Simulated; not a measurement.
## A series in temperature on LiF

Harmonic vibrational free energy, entropy and heat capacity at constant volume, per atom, from the force constants of a q mesh, imaginary modes left out; plane waves with PAW datasets, Gamma-centred k mesh. The results are calculated, by an electronic-structure code.

Structure of every row (space group I4/mcm, No. 140):
```
cell vectors (Å)
  -3.3102     3.3102     2.0168
   3.3102    -3.3102     2.0168
   3.3102     3.3102    -2.0168
atoms (fractions of the cell vectors)
Li  0.85359  0.64641  0.50000
Li  0.64641  0.14641  0.79281
Li  0.35359  0.85359  0.20719
Li  0.14641  0.35359  0.50000
F   0.34975  0.15025  0.50000
F   0.65025  0.84975  0.50000
F   0.15025  0.65025  0.80051
F   0.84975  0.34975  0.19949
```

Settings of every row: functional PBE; dispersion none; spin none; wave cutoff 420 eV; k mesh 8x8x8; occupations fixed; smearing width 0 eV; pressure 0 GPa; phonon method linear response; q mesh 2x2x2.

Limits: coarse q mesh; phonon interpolation lacks quadrupole term; the cell comes from a prototype or a list of computed structures and needn't be the stable phase.

| row | temperature (K) | phonon heat capacity (kB/atom) | phonon entropy (kB/atom) | phonon free energy (meV/atom) |
| --- | --- | --- | --- | --- |
| 1 | 200 | 1.973 | 1.446 | 49.6 |
| 2 | 300 | 2.444 | 2.348 | 33.2 |
| 3 | 400 | 2.662 | 3.085 | 9.7 |
| 4 | 500 | ? | ? | ? |
| 5 | 600 | 2.84 | 4.204 | -53.7 |
| 6 | 700 | 2.881 | 4.645 | -91.9 |
| 7 | 800 | 2.908 | 5.032 | -133.6 |
| 8 | 900 | 2.927 | 5.375 | -178.5 |
| 9 | 1000 | 2.94 | 5.684 | -226.1 |

Question: what phonon heat capacity and phonon entropy should row 4 give?

Worked fit of phonon heat capacity. At high temperature a harmonic heat capacity falls short of its limit by a term in 1/T², so take t = (100 K / T)². The shown rows have t = 0.25, 0.11111, 0.0625, 0.02778, 0.02041, 0.01562, 0.01235, 0.01. Least squares give phonon heat capacity = 2.995 − 5.6926 × t + 6.422 × t² kB/atom; a straight line predicts inner rows, each left out in turn, worse (root mean square 0.038 against 0.0033 kB/atom). The rows lie off it by 0.000, 0.002, -0.002, -0.002, 0.000, 0.000, 0.001, 0.001. The constant, 2.995 kB/atom, is to be held against the harmonic limit of 3 k_B an atom. The withheld row has t = 0.04, so the fit gives 2.995 − 5.6926 × (0.04) + 6.422 × (0.04)² = 2.778 kB/atom.

The calculation gave 2.775 kB/atom. The fit lies 0.003 kB/atom (0.31 % of the column's range) above it; its largest miss of a shown row is 0.002 kB/atom.

Worked fit of phonon entropy. Entropy rises as the heat capacity times the change of ln T, so take t = ln(T / 300 K). The shown rows have t = -0.4055, 0, 0.2877, 0.6931, 0.8473, 0.9808, 1.0986, 1.204. Least squares give phonon entropy = 2.3716 + 2.42959 × t + 0.2789 × t² kB/atom; a straight line predicts inner rows, each left out in turn, worse (root mean square 0.066 against 0.019 kB/atom). The rows lie off it by 0.014, -0.024, -0.009, 0.014, 0.015, 0.009, -0.002, -0.017 (root mean square 0.014 kB/atom), a smooth pattern that one more power would take up: the form is only approximate. The slope at t = 0, 2.43 kB/atom, estimates the heat capacity at 300 K. The withheld row has t = 0.5108, so the fit gives 2.3716 + 2.42959 × (0.5108) + 0.2789 × (0.5108)² = 3.685 kB/atom.

The calculation gave 3.692 kB/atom. The fit lies 0.007 kB/atom (0.17 % of the column's range) below it; its largest miss of a shown row is 0.024 kB/atom.

The other values of row 4: phonon free energy -19.6 meV/atom.

Run time: the PBE phonon run behind this took 23 min (wall time) on one thread of Arm Neoverse V1, with a peak memory of 2.2 GiB. Command: `dft run input.yaml --threads 1 --pin off --max-ram 2560MiB --backend cpu --events-out ev --progress --plain --runs-dir out`. The host was shared, and the program was a development build.
